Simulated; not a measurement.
# LiCuO2: input and output

Input file of the program:

```yaml
crystal:
  lattice:
    - [2.96960114, 1.28458832, 0.0]
    - [2.9193094, 0.0, -4.90361026]
    - [-0.05029173, 3.85376696, -4.90361026]
  atoms:
    - { symbol: Li, position: [0.25, 0.25, 0.25] }
    - { symbol: Li, position: [0.75, 0.75, 0.75] }
    - { symbol: O, position: [0.0001, 0.8894, 0.3333] }
    - { symbol: O, position: [0.5001, 0.3894, 0.8333] }
    - { symbol: O, position: [0.4999, 0.6106, 0.1667] }
    - { symbol: O, position: [0.9999, 0.1106, 0.6667] }
    - { symbol: Cu, position: [0.0, 0.0, 0.0] }
    - { symbol: Cu, position: [0.5, 0.5, 0.5] }
  symmetry: { tolerance: 0.0003 }
kpoints:
  mp_grid: { grid: [6, 5, 4], shift: [0, 0, 0] }
  band_path:
    path:
      - [0.0, 0.0, 0.0]
      - [0.31336188, 1.2e-07, 0.94008576]
      - [-0.31336184, 7.0e-08, 1.05991454]
      - [-0.49999996, 0.0, 0.50000011]
      - [0.0, 0.0, 0.0]
      - [-0.49999996, -0.5, 1.1e-07]
      - [-0.27962935, -0.49999992, 0.66111202]
      - [0.27962939, -0.49999989, 0.33888828]
      - [0.0, -0.5, -0.5]
      - [0.0, 0.0, 0.0]
      - [2.0e-08, -0.4999999, 0.50000015]
    npoints: 6
magnetization:
  spin_polarized: false
scf:
  occupations: { method: fermi_dirac, width: 0.0125 }
  lower_state_search: "off"
  max_iter: 200
hamiltonian:
  pseudopotentials: { kind: paw }
  xc: r2scan
basis:
  ecutwfc: 500
  fft_grid_basis: typed
output:
  forces: true
  stress: true
  eigenvalues: true
  bader: true
  populations: true
  elf: true
  write_potential: true
  volumetric_format: npy
  dos:
    e_range: [-12, 8]
    de: 0.05
    projected: { site_lists: { Cu: [Cu], Li: [Li], O: [O] } }
checkpoint:
  read: saved_state
```

The saved state is an earlier solution for the same cell, perhaps on another mesh. 

Parts of the output:

```
Pseudopotentials: kind: paw
Pseudopotential: Li, paw, valence charge 3, recommended cutoff 500 eV (meta_gga), Li.paw
Pseudopotential: O, paw, valence charge 6, recommended cutoff 500 eV (meta_gga), O.paw
Pseudopotential: Cu, paw, valence charge 19, recommended cutoff 500 eV (meta_gga), Cu.paw
Functional definition: r2SCAN
  exchange = r2scan_x(k0 = k0, k1 = k1, a1 = a1)
  correlation = r2scan_c
Crystal: 8 atoms, lattice volume = 74.824 Å³
Basis set: ecut = 500 eV, 1897 PW (Γ), exchange–correlation on 96×180×192 points (64 copies of the dense FFT grid, shifted against one another)
Bands: 42, of which v1, the nominal top of the filled ones, is band 34 counted from 1 (33 counted from 0)
Symmetry: 4 space group operations
Space group: C2/m (ITA 12), of the structure as read, at distance tolerance 1.3e-3 Å
k-points: 62 of 120
Initial density: read from a saved state, or passed on in memory by an earlier SCF of this step, an earlier step, the calling program or the single point that the run made first
Functional: x = r2scan, c = r2scan; τ floored in thin density (d = 2e-4 eV/Å³)
SCF iter   1: F=-15945.5216 eV  Δρ=2.29e-3  dr2=1.21e-3  dr2_τ=1.57e-3
SCF iter   2: F=-15945.5222 eV  Δρ=1.31e-3  dr2=3.62e-4  dr2_τ=2.25e-4
SCF iter   3: F=-15945.5223 eV  Δρ=8.01e-4  dr2=2.58e-4  dr2_τ=7.78e-5
SCF iter   4: F=-15945.5225 eV  Δρ=1.93e-4  dr2=1.86e-5  dr2_τ=1.50e-6
SCF iter   5: F=-15945.5225 eV  Δρ=8.53e-5  dr2=3.09e-6  dr2_τ=4.78e-7
SCF iter   6: F=-15945.5225 eV  Δρ=3.38e-5  dr2=4.71e-7  dr2_τ=2.75e-8
SCF iter   7: F=-15945.5225 eV  Δρ=7.79e-6  dr2=4.41e-8  dr2_τ=2.71e-9
Free energy (F): -15945.5225 eV
Harris-Foulkes:  -15945.5225 eV  (|F-HF|=1.02e-8)
Internal energy: -15945.5225 eV  (E = F + TS)
E sigma→0 (E₀):  -15945.5225 eV
Fermi energy:    8.2994 eV
--- Forces (eV/Å), atoms counted from 1 ---
  atom   1  Li     0.0000     0.0000     0.0000
  atom   2  Li     0.0000     0.0000     0.0000
  atom   3  O     -0.9579     0.0000    -3.7528
  atom   4  O     -0.9579     0.0000    -3.7528
  atom   5  O      0.9579     0.0000     3.7528
  atom   6  O      0.9579     0.0000     3.7528
  atom   7  Cu     0.0000     0.0000     0.0000
  atom   8  Cu     0.0000     0.0000     0.0000
--- Stress (GPa, compression-positive) ---
       -0.8489      -0.0003       6.9989
       -0.0003      41.1851       0.0007
        6.9989       0.0007      24.7269
  P = ⅓ Tr σ = 21.6877 GPa (216.877 kbar)
--- Löwdin populations: 8 sites ---
  site symbol       q [e]
     0     Li      2.2702
     1     Li      2.2702
     2      O      6.9433
     3      O      6.9433
     4      O      6.9433
     5      O      6.9433
     6     Cu     17.6300
     7     Cu     17.6300
  spilling = 0.0063 (of n_electrons = 68.0000)
```

Absolute energies hang on the potentials; compare differences alone.

Origin: a known structure type with other elements, at an estimated volume, so it need not be a known compound. Caveats: atoms or cell far from equilibrium.

Time and hardware: the run behind this (8 atoms in its input) needed 98 s (wall time) on one thread (processor not recorded). The program was a development build.
